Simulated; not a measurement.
This is a relaxation of cell and atoms with the program on Zn₄TeO₃ as one 8-atom ordering (P-43m) on the zincblende lattice; the level of theory is r2SCAN. It starts from the PBE relaxation's end cell.

The input:
```yaml
crystal:
  lattice:
    - [5.0116748053, 0.0, 0.0]
    - [0.0, 5.0116748053, 0.0]
    - [0.0, 0.0, 5.0116748053]
  atoms:
    - { symbol: O, position: [0.5, 0.0, 0.0] }
    - { symbol: Zn, position: [0.2134365582, 0.7865634418, 0.7865634418] }
    - { symbol: O, position: [0.0, 0.5, 0.0] }
    - { symbol: Zn, position: [0.7865634418, 0.2134365582, 0.7865634418] }
    - { symbol: O, position: [0.0, 0.0, 0.5] }
    - { symbol: Zn, position: [0.7865634418, 0.7865634418, 0.2134365582] }
    - { symbol: Te, position: [0.5, 0.5, 0.5] }
    - { symbol: Zn, position: [0.2134365582, 0.2134365582, 0.2134365582] }
kpoints:
  mp_grid: { grid: [6, 6, 6] }
hamiltonian:
  xc: r2scan
scf:
  occupations: { method: fermi_dirac, width: 0.02 }
relax:
  f_tol: 0.005
  cell: {}
output:
  write_density: true
  write_potential: true
  elf: true
  volumetric_format: npy
```

Run as `dft run input.yaml --threads 2 --pin off --max-ram 18432MiB --backend cpu --events-out ev --progress --plain --runs-dir out`.

Q: What wall time did it need on 2 threads of AMD EPYC 7R13 Processor (Zen 3), with other jobs on the host, and what peak of host memory did it reach?

A: About 45 s, with a peak of 0.82 GiB.

Abridged output:
```
Functional definition: r2SCAN
Crystal: 8 atoms, lattice volume = 125.878 Å³
Basis set: ecut = 500 eV, 3191 PW (Γ)
Bands: 50, of which v1, the nominal top of the filled ones, is band 41 counted from 1 (40 counted from 0)
Symmetry: 24 space group operations
Space group: P-43m (ITA 215)
k-points: 20 of 216 (time reversal used)
SCF iter   1: HF=-22004.009966 eV  Δρ=1.81e-2  dr2=2.51e-1
SCF iter   2: HF=-22004.013410 eV  Δρ=5.00e-3  dr2=3.40e-2
SCF iter   3: HF=-22004.009248 eV  Δρ=4.52e-3  dr2=2.01e-2
SCF iter   4: HF=-22004.005551 eV  Δρ=8.70e-4  dr2=1.52e-3
SCF iter   5: HF=-22004.005568 eV  Δρ=4.98e-4  dr2=3.67e-4
SCF iter   6: HF=-22004.005618 eV  Δρ=1.73e-4  dr2=3.87e-5
SCF iter   7: HF=-22004.005608 eV  Δρ=5.75e-5  dr2=4.87e-6
SCF iter   8: HF=-22004.005608 eV  Δρ=1.80e-5  dr2=5.40e-7
SCF iter   9: HF=-22004.005608 eV  Δρ=2.86e-6  dr2=8.32e-9
SCF 1 converged in 9 iterations: F = -22004.005608 eV  dr2 = 8.32e-9
relax step 1: F+E_penalty+E_count = -22004.00560762 eV  max|allowed force component| = 1.037e-2 eV/Å  Δτ_max = 0.0000 Å  P = -3.990 GPa  Ω = 125.878 Å³
SCF 2 converged in 8 iterations: F = -22004.064007 eV  dr2 = 1.68e-7
relax step 2: F+E_penalty+E_count = -22004.06400657 eV  max|allowed force component| = 7.528e-2 eV/Å  Δτ_max = 0.0045 Å  P = -1.145 GPa  Ω = 122.319 Å³
SCF 3 converged in 7 iterations: F = -22004.073442 eV  dr2 = 1.13e-7
relax step 3: F+E_penalty+E_count = -22004.07344162 eV  max|allowed force component| = 7.476e-3 eV/Å  Δτ_max = 0.0115 Å  P = +0.080 GPa  Ω = 120.701 Å³
SCF 4 converged in 5 iterations: F = -22004.073448 eV  dr2 = 1.42e-8
relax step 4: F+E_penalty+E_count = -22004.07344810 eV  max|allowed force component| = 6.646e-5 eV/Å  Δτ_max = 0.0008 Å  P = -0.001 GPa  Ω = 120.777 Å³
SCF 5 converged in 7 iterations: F = -22004.071339 eV  dr2 = 1.64e-11
relax step 5: F+E_penalty+E_count = -22004.07133854 eV  max|allowed force component| = 4.958e-5 eV/Å  Δτ_max = 0.0000 Å  P = -0.004 GPa  Ω = 120.777 Å³  (SCF on a basis re-selected at this cell)
SCF converged after 7 iterations
Free energy (F): -22004.071339 eV
Internal energy: -22004.070959 eV  (E = F + TS)
E sigma→0 (E₀):  -22004.071149 eV
Entropy (-TS):   -0.000379 eV (-0.047 meV/atom)
Fermi energy:    7.738059 eV
--- Per-component energies (eV) ---
  E_band       = -178.339280
  E_kinetic    = 1227.325613
  E_local      = -9045.317317
  E_nonlocal   = 2316.201602
  E_hartree    = 4041.422074
  E_xc         = -828.463926
  E_vxc        = -639.153667
  E_paw        = -12575.293013
  E_vpaw       = -2158.764954
  E_vtau       = 38.522204
  E_ewald      = -7139.407327
  E_core_change = -0.541442
  E_smearing   = -0.000379
--- Stress (GPa, compression-positive) ---
       -0.004166       0.000000       0.000000
        0.000000      -0.004166       0.000000
        0.000000       0.000000      -0.004166
  P = ⅓ Tr σ = -0.0042 GPa (-0.042 kbar)
--- Relaxed structure (4 steps of the walk, 4 accepted, 1 SCFs on fresh bases) ---
  F+E_penalty+E_count = -22004.07133854 eV   max|allowed force component| = 4.958e-5 eV/Å
  cell:  # Å, volume = 120.7766 Å³
    - [4.943042, 0.000000, 0.000000]
    - [0.000000, 4.943042, 0.000000]
    - [0.000000, 0.000000, 4.943042]
  atoms:
    - { symbol: O, position: [0.500000, 0.000000, 0.000000] }
    - { symbol: Zn, position: [0.212533, 0.787467, 0.787467] }
    - { symbol: O, position: [0.000000, 0.500000, 0.000000] }
    - { symbol: Zn, position: [0.787467, 0.212533, 0.787467] }
    - { symbol: O, position: [0.000000, 0.000000, 0.500000] }
    - { symbol: Zn, position: [0.787467, 0.787467, 0.212533] }
    - { symbol: Te, position: [0.500000, 0.500000, 0.500000] }
    - { symbol: Zn, position: [0.212533, 0.212533, 0.212533] }
```

Planar averages along the third cell vector, from rho_z.tsv and v_z.tsv (valence density with its augmentation; electrostatic potential energy of an electron, of which only differences have a meaning):
```csv
z (Å),ρ (e/Å³),v_es (eV)
0.00,0.635,4.72
0.25,0.558,4.70
0.37,0.487,4.60
0.62,0.503,4.52
0.87,1.039,3.59
0.99,1.319,3.22
1.24,1.022,3.34
1.48,0.434,4.29
1.73,0.306,5.56
1.85,0.347,6.29
2.10,0.598,7.35
2.35,0.889,8.10
2.47,0.938,8.23
2.72,0.762,7.76
2.97,0.448,6.89
3.09,0.347,6.29
3.34,0.328,4.84
3.58,0.670,3.78
3.83,1.314,3.13
3.95,1.319,3.22
4.20,0.706,4.19
4.45,0.448,4.54
4.57,0.487,4.60
4.82,0.614,4.73
```

The walk took 4 steps, besides SCFs solved again on a fresh basis, and changed the volume by -4.1 %. The last SCF, on a fresh basis, lies 8.2 meV an atom below the first. At the end: it is cubic, P-43m (No. 215); conventional cell a = 4.943 Å, 15.10 Å³ an atom. Around O lie 4 Zn at 2.06 Å; around Zn lie 3 O at 2.06 Å and 1 Te at 2.46 Å; around Te lie 4 Zn at 2.46 Å.

No spin polarisation and no zero-point or thermal motion; the cell was built from a prototype and may be hypothetical.
